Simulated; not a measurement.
input.yaml

```yaml
crystal:
  lattice:
    - [4.9850190884, 0.0, 0.0]
    - [0.0, 4.9850190884, 0.0]
    - [0.0, 0.0, 4.9850190884]
  atoms:
    - { symbol: Os, position: [1.0, 0.0, 1.0] }
    - { symbol: Os, position: [0.5, 0.5, 0.5] }
    - { symbol: Os, position: [0.25, 0.0, 0.5] }
    - { symbol: Os, position: [0.75, 1.0, 0.5] }
    - { symbol: Os, position: [0.5, 0.25, 1.0] }
    - { symbol: Os, position: [0.5, 0.75, 1.0] }
    - { symbol: Os, position: [0.0, 0.5, 0.25] }
    - { symbol: Os, position: [0.0, 0.5, 0.75] }
hamiltonian:
  xc: blyp
  pseudopotentials:
    kind: paw
    paw:
      Os: "pseudopotentials/Os.paw"
basis:
  ecutwfc: 420
  fft_grid_basis: typed
kpoints:
  mp_grid: { grid: [7, 7, 7], shift: [0, 0, 0] }
magnetization:
  spin_polarized: false
scf:
  occupations: { method: fermi_dirac, width: 0.1 }
```

and its output:

```
Engine: dft, x86_64-unknown-linux-gnu
Pseudopotentials: kind: paw
Pseudopotential: Os, paw, valence charge 16, recommended cutoff 420 eV (normal) 
Functional definition: BLYP
  parameter beta = 0.0042
  parameter a = 0.04918
  parameter b = 0.132
  parameter c = 0.2533
  parameter d = 0.349
  exchange = b88_x(beta = beta)
  correlation = lyp_c(a = a, b = b, c = c, d = d)
Crystal: 8 atoms, lattice volume = 123.880 Å³
Basis set: ecut = 420 eV, 2469 PW (Γ), exchange–correlation on 72×72×72 points (8 copies of the dense FFT grid, shifted against one another)
Bands: 77, of which v1, the nominal top of the filled ones, is band 64 counted from 1 (63 counted from 0)
Symmetry: 48 space group operations
Space group: Pm-3n (ITA 223), of the structure as read, at distance tolerance 5.0e-5 Å
k-points: 20 of 343
Non-local potential: Os, projectors of the file, l = 0: 3, l = 1: 2, l = 2: 2, l = 3: 1
PAW form: soft (Blöchl's): semilocal exchange-correlation on the pseudo side does not see the compensation charge
PAW frozen core: Os, regenerated for the run's functional, and the local potential with it (the file was generated under x = pbe(κ = 0.804, μ = 0.2195149727645171), c = pbe(β = 0.06672455060314922))
PAW one-centre angular grid: Os, 590 points (default); XC on 64 Gauss nodes
Initial density: superposition of atomic densities (neutral atoms: chi_scale 0, normalization atom), corrected by the library's trained network
Initial wavefunctions: pseudopotential atomic-orbital guess
Functional: x = b88, c = lyp
SCF iter   1: F=—  HF=-91271.105539 eV  |F-HF|=—  |Δ(HF+E_count)|=         —  Δρ=1.66e-2  dr2=3.64e-1  ethr=1.77e-3  ⟨swp⟩=5.0  Hψ=4624  notcnv=0
SCF iter   2: F=—  HF=-91271.050457 eV  |F-HF|=—  |Δ(HF+E_count)|=   5.51e-2  Δρ=8.77e-3  dr2=1.05e-1  ethr=2.84e-4  ⟨swp⟩=1.0  Hψ=1780  notcnv=0
SCF iter   3: F=—  HF=-91271.030666 eV  |F-HF|=—  |Δ(HF+E_count)|=   1.98e-2  Δρ=1.31e-3  dr2=1.71e-3  ethr=8.20e-5  ⟨swp⟩=2.0  Hψ=2144  notcnv=0
SCF iter   4: F=—  HF=-91271.030762 eV  |F-HF|=—  |Δ(HF+E_count)|=   9.64e-5  Δρ=1.89e-4  dr2=3.02e-5  ethr=1.34e-6  ⟨swp⟩=2.0  Hψ=2159  notcnv=0
SCF iter   5: F=—  HF=-91271.030846 eV  |F-HF|=—  |Δ(HF+E_count)|=   8.38e-5  Δρ=3.55e-5  dr2=1.44e-6  ethr=2.36e-8  ⟨swp⟩=2.0  Hψ=2178  notcnv=0
SCF iter   6: F=-91271.030846 eV  HF=-91271.030846 eV  |F-HF|=1.31e-8  |Δ(HF+E_count)|=   8.38e-8  Δρ=6.27e-6  dr2=3.36e-8  ethr=7.81e-11  ⟨swp⟩=3.0  Hψ=3550  notcnv=0
SCF 1 converged in 6 iterations: F = -91271.030846 eV  dr2 = 3.36e-8
SCF converged after 6 iterations
Free energy (F): -91271.030846 eV
Harris-Foulkes:  -91271.030846 eV  (|F-HF|=1.31e-8)
Internal energy: -91270.701850 eV  (E = F + TS)
E sigma→0 (E₀):  -91270.866348 eV
Entropy (-TS):   -0.328996 eV (-41.125 meV/atom)
Fermi energy:    23.727215 eV
--- Per-component energies (eV) ---
  E_band       = -782.780677
  E_kinetic    = 4496.408546
  E_local      = -7184.056885  (includes V_loc(G=0)·N_el)
  E_nonlocal   = -23.082654
  E_hartree    = 2908.704813
  E_xc         = -2095.576304
  E_vxc        = -2220.810038  (∫ρ·V_xc dr)
  E_paw        = -72326.568570  (= ΣΔE_a)
  E_vpaw       = -1668.655846  (= ΣTr[D̂ρ^β])
  E_aug_tail   = -0.000731  (compensation charges beyond the density's cutoff)
  E_ewald      = -17047.771908
  E_core_change = 1.241842  (= ΣΔE_core)
  E_smearing   = -0.328996  (= −TS)
  E_closure    = -0.000000  (closes the sum)
  Σ components = -91271.030846   (vs F -91271.030846, Δ=0.00e0)
```

Timing: a run of the calculation behind this (8 atoms in its input) took 2.4 s of wall time on 4 threads of Arm Neoverse V1, with a peak memory of 0.55 GiB. Command: `dft run input.yaml --threads 4 --pin off --max-ram 8192MiB --backend cpu --events-out ev --progress --plain --runs-dir out`. The host was shared, and the program was a development build.
